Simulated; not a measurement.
The elements of this relaxed trial crystal are hidden behind letters.

```
lattice vectors (Å)
   4.0031    0.0000    0.0000
   0.0000    4.0031    0.0000
   0.0000    0.0000   11.3162
fractional positions
X 0.5000 0.0000 0.8848
X 0.0000 0.5000 0.1152
X 0.5000 0.0000 0.3716
X 0.0000 0.5000 0.6284
Z 0.5000 0.5000 0.2434
Z 0.0000 0.0000 0.5000
Z 0.5000 0.5000 0.7566
Q 0.0000 0.0000 0.0000
```

Method: DFT PBE, scalar-relativistic, plane waves, PAW. The final run on the 8-atom cell used 420 eV, a Γ-centred 8×8×4 mesh, 0.02 eV smearing and no spin polarisation.

| Item | Value |
| --- | --- |
| Space group | P-4m2 (No. 115) |
| Conventional cell | a = 4.003 Å, c = 11.316 Å |
| Volume per atom | 22.67 Å³ |
| Density | 4.86 g/cm³ |
| Energy over the elements | −0.734 eV/atom |
| Gap on the 8×8×4 mesh of the 8-atom cell | 1.30 eV |

Energies are uncorrected and count from the elements' standard states at the same level.

Question: X is a d-block element of period 4, Z is a p-block element of period 4 and Q is a p-block element of period 3. Which elements are they?

Answer: X = Zn, Z = Se, Q = S, so the formula is Zn4Se3S. Density times volume gives a mean mass of 4.86 × 22.67/1.6605 = 66.4 u per atom, and this set has 66.3 u. Among the elements that the hints allow, noble gases aside, only these give it. Around Zn on its first site lie 2 S at 2.39 Å and 2 Se at 2.47 Å; Se on a site of symmetry 2mm has 4 Zn at 2.47 Å; S has 4 Zn at 2.39 Å; 2 more sites not described.

Kohn–Sham gaps at this level usually fall short of measured ones. A structure relaxed within its symmetry needn't be a true minimum.

Wall times with 8 atoms in the input, where recorded: PBE single point, 21 s; PBE cell relaxation (2 runs), 1.7 to 6.9 min each. They ran on one thread of AMD EPYC (Zen 3). Launch command: `dft run input.yaml --threads 1 --pin off --max-ram 2560MiB --backend cpu --events-out ev --progress --plain --runs-dir out`. This isn't a like-for-like benchmark. The hosts were shared with other jobs. The program was a development build.
